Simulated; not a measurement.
Computed with DFT PBE, scalar-relativistic, plane waves, PAW. Several structures of WF were relaxed, and the powder pattern of one of them was computed from 10° to 70° in 2θ (λ = 1.5406 Å; lines under 1 % are left out).

Cu Kα1 powder pattern (kinematic, no thermal factors).
2θ (°) (relative intensity): 17.48 (100), 35.38 (21), 38.48 (59), 39.88 (47), 45.10 (27), 48.72 (23), 54.24 (7), 57.55 (18), 62.64 (15), 68.66 (11)

Problem. Which structure gives it?
1.

```cif
data_structure
_symmetry_space_group_name_H-M 'R3m:H'
_symmetry_Int_Tables_number 160
_cell_length_a 2.7318
_cell_length_b 2.7318
_cell_length_c 15.2088
_cell_angle_alpha 90.000
_cell_angle_beta 90.000
_cell_angle_gamma 120.000
_cell_volume 98.29
loop_
_atom_site_label
_atom_site_type_symbol
_atom_site_symmetry_multiplicity
_atom_site_Wyckoff_symbol
_atom_site_fract_x
_atom_site_fract_y
_atom_site_fract_z
_atom_site_occupancy
W1 W 3 a 0.66667 0.33333 0.14745 1
F1 F 3 a 0.66667 0.33333 0.27046 1
```

2.

```cif
data_structure
_symmetry_space_group_name_H-M 'P6_3/mmc'
_symmetry_Int_Tables_number 194
_cell_length_a 2.8067
_cell_length_b 2.8067
_cell_length_c 17.8508
_cell_angle_alpha 90.000
_cell_angle_beta 90.000
_cell_angle_gamma 120.000
_cell_volume 121.78
loop_
_atom_site_label
_atom_site_type_symbol
_atom_site_symmetry_multiplicity
_atom_site_Wyckoff_symbol
_atom_site_fract_x
_atom_site_fract_y
_atom_site_fract_z
_atom_site_occupancy
W1 W 4 f 0.33333 0.66667 0.17666 1
F1 F 4 f 0.33333 0.66667 0.59132 1
```

3.

```cif
data_structure
_symmetry_space_group_name_H-M 'Cmcm'
_symmetry_Int_Tables_number 63
_cell_length_a 10.0343
_cell_length_b 4.5164
_cell_length_c 4.6720
_cell_angle_alpha 90.000
_cell_angle_beta 90.000
_cell_angle_gamma 90.000
_cell_volume 211.73
loop_
_atom_site_label
_atom_site_type_symbol
_atom_site_symmetry_multiplicity
_atom_site_Wyckoff_symbol
_atom_site_fract_x
_atom_site_fract_y
_atom_site_fract_z
_atom_site_occupancy
W1 W 8 g 0.32411 0.16817 0.25000 1
F1 F 8 f 0.00000 0.25015 0.98960 1
```

Solution. 1. Its strongest line, at 2θ = 17.48°, has d = λ/(2 sin θ) = 5.070 Å and is the (0 0 3) reflection of the conventional R3m cell with a = 2.732 Å, c = 15.209 Å. The others have their strongest lines at 37.3° (2); 38.6° (3).

The cells needn't be stable.
